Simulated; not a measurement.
## CaZn$_{2}$P$_{2}$, a known structure type with other elements, at an estimated volume

```xyz
5
Lattice="2.0126 3.4859 0.0000 -2.0126 3.4859 0.0000 0.0000 0.0000 6.6170" Properties=species:S:1:pos:R:3 pbc="T T T"
Zn   -0.0002    2.3241    4.2144
Zn    0.0002    4.6478    2.4026
Ca    0.0000    0.0000    0.0000
P    -0.0002    2.3241    1.5914
P     0.0002    4.6478    5.0256
```

The numbers come from plane-wave PAW DFT: r2SCAN, no spin polarisation, 500 eV, 7×7×4 Γ-centred k points, fermi-dirac occupations (width 0.1 eV). Nothing was relaxed.

Q: What is the formation energy?

A: -0.80 eV an atom against the elements' usual phases (free molecules for gases, crystals otherwise, with no correction for O₂ or N₂), so it is bound against them; other compounds may still compete. Relaxing would lower it.

Q: What does the stress say?

A: The pressure is 0.7 GPa (compression positive), so with the atoms held at these fractions the cell would first expand; the forces are large, so a full relaxation may end otherwise.

Q: Give the Bader charges.

A: Bader charges in e: Ca +1.42, Zn +0.63, P -1.33. In the mean Ca gives up most and P takes most.

Q: Which atom feels the largest force, and which way?

A: The largest is on P5 (and as large on other atoms): 1.41 eV/Å, components (0.00, 0.00, -1.41). It makes 71° with the line to a nearest neighbour, Zn1 at 2.46 Å.

Q: Is there a gap, and of what kind?

A: The gap is 1.29 eV, indirect (the least direct gap found is 1.57 eV). A semilocal functional usually gives too small a gap.

Origin: a known structure type with other elements, at an estimated volume, so it need not be a known compound.

The run behind this (5 atoms in its input) needed 57 s of wall time on one thread (processor not recorded). The program was a development build.
